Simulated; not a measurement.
**Formation energy of LuSb (WC-type structure)**

Method: PBE, scalar-relativistic; no spin polarisation; PAW, 420 eV, 10×10×8 k-mesh, Gaussian smearing of 0.05 eV; PAW files: the program's generated set soft_2.

This is a trial structure: such lanthanide and actinide compounds mostly take the rock-salt structure.

It takes space group P-6m2 (No. 187, hexagonal). Conventional cell: a = 4.206 Å, b = 4.206 Å, c = 3.823 Å, α = 90.00°, β = 90.00°, γ = 120.00°. Lu (site symmetry -6m2) has 6 Sb at 3.09 Å as nearest neighbours. Around Sb (site symmetry -6m2) lie 6 Lu at 3.09 Å. (Shells end 15 % past the nearest neighbour.)

The elements were computed in their standard states with the same datasets, cutoff and functional. Absolute energies hang on the potentials; compare differences alone.

Energy of the relaxed cell (2 atoms, smearing extrapolated to zero): -21218.420 eV. Elements, in eV/atom: Lu -14732.426, Sb -6484.489.

Task: What is the formation energy?

Result: [-21218.420 − (1 × -14732.426 + 1 × -6484.489)] / 2 = -0.75 eV/atom, or -73 kJ per mole of atoms.

The value is for 0 K, without zero-point energy. A negative value shows stability against the elements alone, not against other compounds or structures.

Bader charges against formal ones: Lu +1.54 (+3), Sb −1.54 (−3). The cations give up 51 % of the formal charge; Bader charges stay under formal ones because the anions' density reaches into the cations' basins, the more so the higher the formal charge and the softer the anion.

Formal charges Lu³⁺, Sb³⁻ balance and leave closed shells on every ion, yet the run finds no gap: the anions' valence bands overlap the cations' empty bands by 0.2 eV on the mesh. Semilocal functionals make gaps too small, by up to about 1 eV in such compounds, so the real crystal may have a narrow gap or be a semimetal.

Spin–orbit coupling, which matters for such heavy elements, is left out.

The PBE single point behind this (2 atoms in its input) took 30 s (wall time) on 2 threads of Arm Neoverse V2, with a peak memory of 0.48 GiB. Launch command: `dft run input.yaml --threads 2 --pin off --max-ram 2662MiB --backend cpu --events-out ev --progress --plain --runs-dir out`. The host was shared, and the program was a development build.
